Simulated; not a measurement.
**Ge2W3: competing structures**

All numbers below come from an electronic-structure code, DFT PBE, scalar-relativistic, plane waves, PAW. All cells share a 420 eV cutoff and Γ-centred k meshes spaced at most about 0.3 Å⁻¹ (about 0.25 or finer for metals, 2π included). No spin polarisation.

The zero of energy is the elements' standard structures at the same level; no fitted shifts are applied.

All energies are static (0 K, no zero-point motion). Only the structures computed here compete, so a lower one can exist. These runs have no spin–orbit coupling, which can matter for W.

Invented guesses were relaxed alike, and ends that match in structure were merged. ΔE counts from the first row. Coordination counts Ge atoms around W (those within 1.25 times the shortest such distance or 1.15 times the sum of covalent radii, 1.27 where that leaves under three; a plus sign parts nearer from farther groups; a slash parts the counts of unlike sites). The ends were matched against large subsets of the Crystallography Open Database and the Materials Project, so a missing match doesn't prove that a structure is unreported.

```json
{"#": "1", "reached from": "Li3Ga2 type (R-3m)", "type and space group": "R-3m (No. 166)", "atoms": "5", "Å³/atom": "16.0", "coordination": "W 4+3/2+6", "ΔE (meV/atom)": "0", "gap on mesh (eV)": "0.00", "in databases": "no match"}
{"#": "2", "reached from": "Ga3Pt2 type (P-3m1)", "type and space group": "P-3m1 (No. 164)", "atoms": "5", "Å³/atom": "17.1", "coordination": "W 5/6", "ΔE (meV/atom)": "394", "gap on mesh (eV)": "0.00", "in databases": "no match"}
{"#": "3", "reached from": "random cell", "type and space group": "Pm-3m (No. 221)", "atoms": "5", "Å³/atom": "19.6", "coordination": "W 2+4", "ΔE (meV/atom)": "1472", "gap on mesh (eV)": "0.00", "in databases": "no match"}
```

The lowest: Space group R-3m (No. 166), trigonal, a = 4.592 Å, c = 13.175 Å. Ge is surrounded by 2 W at 2.63 Å, 3 Ge at 2.79 Å, 3 W at 2.80 Å and 6 W at 3.18 Å; W on a site of symmetry 3m has 1 Ge at 2.63 Å, 4 W at 2.65–2.79 Å, 3 Ge at 2.80 Å, 3 W at 3.17 Å and 3 Ge at 3.18 Å; around W on a site of symmetry -3m lie 2 Ge at 2.63 Å, 6 W at 2.79 Å and 6 Ge at 3.18 Å. Its energy over the elements is +0.39 eV/atom. It can't be a ground state, since the elements alone are lower. An observed structure of this formula, if there is one, may be missing.

```
Ge W
1.0
     2.29617    1.32570    4.39183
    -2.29617    1.32570    4.39183
     0.00000   -2.65139    4.39183
Ge W
2 3
Direct
  0.19995 0.19995 0.19995
  0.80005 0.80005 0.80005
  0.60050 0.60050 0.60050
  0.39950 0.39950 0.39950
  0.00000 0.00000 0.00000
```

The second: Space group P-3m1 (No. 164), trigonal, a = 4.294 Å, c = 5.354 Å. Ge has 8 W at 2.55–2.75 Å and 3 Ge at 3.28 Å; W on a site of symmetry -3m has 6 Ge at 2.70 Å and 6 W at 2.99 Å; W on a site of symmetry 3m is surrounded by 4 Ge at 2.55–2.60 Å, 1 Ge at 2.75 Å, 3 W at 2.99 Å and 3 W at 3.18 Å. Counting Ge atoms around W, the first has W 4+3/2+6 and the second has W 5/6. Cells relaxed within their symmetry can be saddle points.

```cif
data_structure
_symmetry_space_group_name_H-M 'P-3m1'
_symmetry_Int_Tables_number 164
_cell_length_a 4.2944
_cell_length_b 4.2944
_cell_length_c 5.3542
_cell_angle_alpha 90.000
_cell_angle_beta 90.000
_cell_angle_gamma 120.000
_cell_volume 85.51
loop_
_atom_site_label
_atom_site_type_symbol
_atom_site_symmetry_multiplicity
_atom_site_Wyckoff_symbol
_atom_site_fract_x
_atom_site_fract_y
_atom_site_fract_z
_atom_site_occupancy
Ge1 Ge 2 d 0.33333 0.66667 0.20101 1
W1 W 1 a 0.00000 0.00000 0.00000 1
W2 W 2 d 0.33333 0.66667 0.68648 1
```

Some candidate types were left out of the draw beforehand, so a known form may be missing.
